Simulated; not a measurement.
CoSi8Ni3: rattling a relaxed structure

The cell was found from a structure generator's guess, not taken from experiment.

The calculation used DFT PBE, scalar-relativistic, plane waves, PAW. Cutoff 420 eV; k points 10×10×4 on the computed 12-atom cell (Γ-centred); Gaussian smearing, width 0.10 eV; no spin polarisation.

The cell below (12 atoms, space group P4/mmm (No. 123)) is relaxed within its symmetry.

```cif
data_structure
_symmetry_space_group_name_H-M 'P 1'
_symmetry_Int_Tables_number 1
_cell_length_a 3.8368
_cell_length_b 3.8368
_cell_length_c 10.7535
_cell_angle_alpha 90.000
_cell_angle_beta 90.000
_cell_angle_gamma 90.000
_cell_volume 158.30
loop_
_atom_site_label
_atom_site_type_symbol
_atom_site_fract_x
_atom_site_fract_y
_atom_site_fract_z
_atom_site_occupancy
Co1 Co 0.50000 0.50000 0.50000 1
Si1 Si 0.50000 0.00000 0.87419 1
Si2 Si 0.00000 0.50000 0.12581 1
Si3 Si 0.50000 0.00000 0.37794 1
Si4 Si 0.00000 0.50000 0.62206 1
Si5 Si 0.50000 0.00000 0.12581 1
Si6 Si 0.00000 0.50000 0.37794 1
Si7 Si 0.50000 0.00000 0.62206 1
Si8 Si 0.00000 0.50000 0.87419 1
Ni1 Ni 0.00000 0.00000 0.75156 1
Ni2 Ni 0.50000 0.50000 0.00000 1
Ni3 Ni 0.00000 0.00000 0.24844 1
```

For the test it was strained at random (σ = 1.5 % a component), the atoms were moved at random (σ = 0.15 Å), and all was relaxed again on a coarse 6×6×2 mesh (in the run’s order of axes) with 0.20 eV smearing, with no symmetry imposed.

Trial moments died out on the coarse mesh, so the last step has no spin; another magnetic start might hold.

Task: Is the structure stable against such a distortion?

Result: It returns, within 1 meV/atom of the unmoved cell on that mesh and with the same symmetry when read at 0.1 Å. So it is stable against the distortions that fit this cell and that this random move excites. Modes that don't fit the cell aren't tested.

Wall-clock times with 12 atoms in the input, where recorded: PBE single point (2 runs), 7.3 to 18 s each; PBE cell relaxation (2 runs), 2 to 2.6 min each. They ran on one thread of Intel Xeon 6975P-C (Granite Rapids). Launch command: `dft run input.yaml --threads 1 --pin off --max-ram 2560MiB --backend cpu --events-out ev --progress --plain --runs-dir out`. This isn't a like-for-like benchmark. The hosts were shared with other jobs. The program was a development build.
